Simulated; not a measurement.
input.yaml

```yaml
crystal:
  lattice:
    - [4.8741268704, 0.0, 0.0]
    - [-2.4370634352, 4.2211176911, 0.0]
    - [0.0, 0.0, 2.8418959272]
  atoms:
    - { symbol: As, position: [1.0, 1.0, 0.0] }
    - { symbol: As, position: [0.3333333333, 0.6666666667, 0.5] }
    - { symbol: As, position: [0.6666666667, 0.3333333333, 0.5] }
hamiltonian:
  xc: revpbe
  pseudopotentials:
    kind: paw
    paw:
      As: "pseudopotentials/As.paw"
basis:
  ecutwfc: 420
  fft_grid_basis: typed
kpoints:
  mp_grid: { grid: [10, 10, 15], shift: [0, 0, 0] }
magnetization:
  spin_polarized: false
scf:
  occupations: { method: fermi_dirac, width: 0.1 }
```

Terminal output

```
Engine: dft, aarch64-unknown-linux-gnu
Pseudopotentials: kind: paw
Pseudopotential: As, paw, valence charge 15, recommended cutoff 420 eV (normal) 
Functional definition: revPBE
  parameter kappa = 1.245
  parameter beta = 0.06672455060314922
  exchange = pbe_x(kappa = kappa, mu = beta*pi^2/3)
  correlation = pbe_c(beta = beta)
Crystal: 3 atoms, lattice volume = 58.470 Å³
Basis set: ecut = 420 eV, 1143 PW (Γ)
Bands: 27, of which v1, the nominal top of the filled ones, is band 23 counted from 1 (22 counted from 0)
Symmetry: 24 space group operations
Space group: P6/mmm (ITA 191), of the structure as read, at distance tolerance 3.9e-5 Å
k-points: 112 of 1500
Non-local potential: As, projectors of the file, l = 0: 2, l = 1: 2, l = 2: 3, l = 3: 1
PAW form: soft (Blöchl's): semilocal exchange-correlation on the pseudo side does not see the compensation charge
PAW frozen core: As, regenerated for the run's functional, and the local potential with it (the file was generated under x = pbe(κ = 0.804, μ = 0.2195149727645171), c = pbe(β = 0.06672455060314922))
PAW one-centre angular grid: As, 590 points (default); XC on 64 Gauss nodes
Initial density: superposition of atomic densities (neutral atoms: chi_scale 0, normalization atom), corrected by the library's trained network
Initial wavefunctions: pseudopotential atomic-orbital guess
Functional: x = revpbe(κ = 1.245, μ = 0.2195149727645171), c = pbe(β = 0.06672455060314922)
SCF iter   1: F=—  HF=-14579.510776 eV  |F-HF|=—  |Δ(HF+E_count)|=         —  Δρ=2.35e-3  dr2=3.60e-3  ethr=1.77e-3  ⟨swp⟩=5.3  Hψ=11149  notcnv=0
SCF iter   2: F=—  HF=-14579.510325 eV  |F-HF|=—  |Δ(HF+E_count)|=   4.51e-4  Δρ=1.35e-3  dr2=1.04e-3  ethr=7.99e-6  ⟨swp⟩=2.4  Hψ=5153  notcnv=0
SCF iter   3: F=—  HF=-14579.510481 eV  |F-HF|=—  |Δ(HF+E_count)|=   1.56e-4  Δρ=4.39e-4  dr2=1.09e-4  ethr=2.32e-6  ⟨swp⟩=2.3  Hψ=4111  notcnv=0
SCF iter   4: F=—  HF=-14579.510484 eV  |F-HF|=—  |Δ(HF+E_count)|=   2.89e-6  Δρ=1.23e-4  dr2=7.01e-6  ethr=2.42e-7  ⟨swp⟩=2.0  Hψ=4434  notcnv=0
SCF iter   5: F=—  HF=-14579.510484 eV  |F-HF|=—  |Δ(HF+E_count)|=   6.98e-8  Δρ=2.22e-5  dr2=2.81e-7  ethr=1.56e-8  ⟨swp⟩=2.8  Hψ=5634  notcnv=0
SCF iter   6: F=-14579.510483 eV  HF=-14579.510483 eV  |F-HF|=9.94e-9  |Δ(HF+E_count)|=   1.61e-7  Δρ=9.99e-6  dr2=4.47e-8  ethr=2.22e-10  ⟨swp⟩=3.0  Hψ=8494  notcnv=0
SCF 1 converged in 6 iterations: F = -14579.510483 eV  dr2 = 4.47e-8
SCF converged after 6 iterations
Free energy (F): -14579.510483 eV
Harris-Foulkes:  -14579.510483 eV  (|F-HF|=9.94e-9)
Internal energy: -14579.454335 eV  (E = F + TS)
E sigma→0 (E₀):  -14579.482409 eV
Entropy (-TS):   -0.056149 eV (-18.716 meV/atom)
Fermi energy:    12.112025 eV
--- Per-component energies (eV) ---
  E_band       = -630.751954
  E_kinetic    = 304.414791
  E_local      = -4429.262672  (includes V_loc(G=0)·N_el)
  E_nonlocal   = -2016.219022
  E_hartree    = 2520.768398
  E_xc         = -237.105116
  E_vxc        = -236.569476  (∫ρ·V_xc dr)
  E_paw        = -5513.937242  (= ΣΔE_a)
  E_vpaw       = 705.337105  (= ΣTr[D̂ρ^β])
  E_aug_tail   = 0.000024  (compensation charges beyond the density's cutoff)
  E_ewald      = -5207.608552
  E_core_change = -0.504944  (= ΣΔE_core)
  E_smearing   = -0.056149  (= −TS)
  E_closure    = 0.000000  (closes the sum)
  Σ components = -14579.510483   (vs F -14579.510483, Δ=0.00e0)
```

The run behind this (3 atoms in its input) took 4 s (wall time) on 2 threads (processor not recorded). The program was a development build.
